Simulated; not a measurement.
# AlP: the cost of one run

Program: an electronic-structure code. PAW datasets, plane waves. Values at 0 K without nuclear motion; spin polarisation is off, and the phase may be a hypothetical one.

## 1. The system as given

The unstrained cell was relaxed with r2SCAN; in each strained cell the atoms were relaxed again with r2SCAN. Names of k-points are those of the unstrained zone, where strain can split equivalent points. First state: no strain.

The symmetry is P6_3mc (No. 186, hexagonal); conventional cell a = 3.867 Å, c = 6.352 Å, 20.56 Å³ an atom. Near Al stand 4 P at 2.37–2.38 Å; near P stand 4 Al at 2.37–2.38 Å.

Structure file:

```cif
data_structure
_symmetry_space_group_name_H-M 'P6_3mc'
_symmetry_Int_Tables_number 186
_cell_length_a 3.8666
_cell_length_b 3.8666
_cell_length_c 6.3521
_cell_angle_alpha 90.000
_cell_angle_beta 90.000
_cell_angle_gamma 120.000
_cell_volume 82.24
loop_
_atom_site_label
_atom_site_type_symbol
_atom_site_symmetry_multiplicity
_atom_site_Wyckoff_symbol
_atom_site_fract_x
_atom_site_fract_y
_atom_site_fract_z
_atom_site_occupancy
Al1 Al 2 b 0.33333 0.66667 0.00016 1
P1 P 2 b 0.33333 0.66667 0.37484 1
```

## 2. No strain: PBE

The input, input.yaml:

```yaml
crystal:
  lattice:
    - [3.8665674742, 0.0, 0.0]
    - [-1.9332837371, 3.3485456581, 0.0]
    - [0.0, 0.0, 6.3521131153]
  atoms:
    - { symbol: Al, position: [0.3333333333, 0.6666666667, 0.0001639896] }
    - { symbol: Al, position: [0.6666666667, 0.3333333333, 0.5001639896] }
    - { symbol: P, position: [0.3333333333, 0.6666666667, 0.3748360104] }
    - { symbol: P, position: [0.6666666667, 0.3333333333, 0.8748360104] }
kpoints:
  mp_grid: { grid: [12, 12, 4] }
  band_path:
    path:
      - [0.0, 0.0, 0.0]
      - [0.5, 0.0, 0.0]
      - [0.3333333333, 0.3333333333, 0.0]
      - [0.0, 0.0, 0.5]
      - [0.5, 0.0, 0.5]
      - [0.3333333333, 0.3333333333, 0.5]
      - [0.0, 0.5, 0.0]
    npoints: 1
hamiltonian:
  xc: pbe
scf:
  occupations: { method: fermi_dirac, width: 0.02 }
  n_extra_bands: 5
output:
  forces: true
  stress: true
  eigenvalues: true
  write_density: true
  write_potential: true
  elf: true
  volumetric_format: npy
```

Launch:

```bash
$ dft run input.yaml --threads 4 --pin off --max-ram 4608MiB --backend cpu --events-out ev --progress --plain --runs-dir out
```

Q: Estimate wall time and peak memory on 4 threads of Arm Neoverse N1, shared host.

About 4.5 s, with a peak of 0.41 GiB.
